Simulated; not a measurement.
## Structures of Hg$_{3}$P$_{2}$: which is lowest?

Plane-wave DFT with scalar-relativistic PAW potentials, cutoff 420 eV, Γ-centred meshes chosen by cell and gap, Gaussian smearing with energies taken to zero width. Every cell was relaxed (cell and atoms) in a run of its own, within the symmetry of its start. Functional: PBE.

Relaxed structures (starts from databases or built by putting these elements on another compound's sites):
A. Pn-3m, 10 atoms in the computed cell, a = 6.358 Å; sites (symmetry × multiplicity) Hg -42.m × 6, P .-3m × 4; start: built
B. P-3m1, 5 atoms in the computed cell, a = 4.209 Å, c = 7.436 Å; sites (symmetry × multiplicity) Hg -3m. × 1 + 3m. × 2, P 3m. × 2; start: built

Question: Rank them by energy. Could pressure change the order?

Answer:
| structure | group | E − E(lowest) (meV/atom) | V (Å³/atom) | gap on mesh (eV) |
| --- | --- | --- | --- | --- |
| B | P-3m1 | 0.0 | 22.81 | 0.00 |
| A | Pn-3m | 89 | 25.71 | 0.00 |

B is lowest, 89 meV/atom under A. The lowest is also the densest of these, so pressure wouldn't bring one of the others in at first order. Other structures may lie lower than all of these, and vibrations aren't counted.

Spin-orbit coupling is left out, which matters for the bands of heavy elements.

Of two timed runs behind this (PBE cell relaxation; inputs of 5 to 10 atoms), the shorter needed 2.1 min of wall time and the longer 2.2 min, on one thread of Arm Neoverse V1. Launch command: `dft run input.yaml --threads 1 --pin off --max-ram 2560MiB --backend cpu --events-out ev --progress --plain --runs-dir out`. The hosts were shared with other jobs. The program was a development build.
